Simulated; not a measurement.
Could AlGaAsN exist in this structure?

Plane-wave DFT with scalar-relativistic PAW potentials. The crystal relaxes under PBE to P3m1 with a = 3.615 Å, c = 6.032 Å, 17.07 Å³/atom. No spin polarisation. The structure is a made-up candidate, not known to be the stable one.

```yaml
crystal:
  lattice:
    - [3.61474, 0.00000, 0.00000]
    - [-1.80737, 3.13046, 0.00000]
    - [0.00000, 0.00000, 6.03230]
  atoms:
    - { symbol: Al, position: [0.00000, 0.00000, 0.94169] }
    - { symbol: Ga, position: [0.66667, 0.33333, 0.53809] }
    - { symbol: As, position: [0.66667, 0.33333, 0.12812] }
    - { symbol: N, position: [0.00000, 0.00000, 0.62850] }
```

Problem. Test it against the elements, against displacements at the zone centre and against strain.

Solution.
- Energy over the elements: -0.215 eV/atom (PBE, standard states in the same functional, gases uncorrected)
- Optical modes at Γ: all 9 real, 86 to 658 cm⁻¹ (PBEsol, no gap at this level, so no LO-TO term)
- Least eigenvalue of the elastic tensor: 29 GPa (PBEsol, smearing 0.15 eV on a cell relaxed with it; where the run has no gap this value hangs on mesh and smearing)

It passes all three tests. So it is a local minimum against everything tried and bound against the elements. Modes at other wave vectors, other structures and decomposition into other compounds weren't tested here. The modes and the tensor belong to cells relaxed at their own level (16.45 Å³/atom for the tensor), not to the cell shown; modes and shear constants soften as a cell grows, so the larger cell shown may fail a test that the smaller one passes.

Cost: 3 runs of about 30 core-minutes in all, on Arm Neoverse V2, Intel Xeon Platinum 8259CL (Skylake/Cascade Lake) (shared hosts).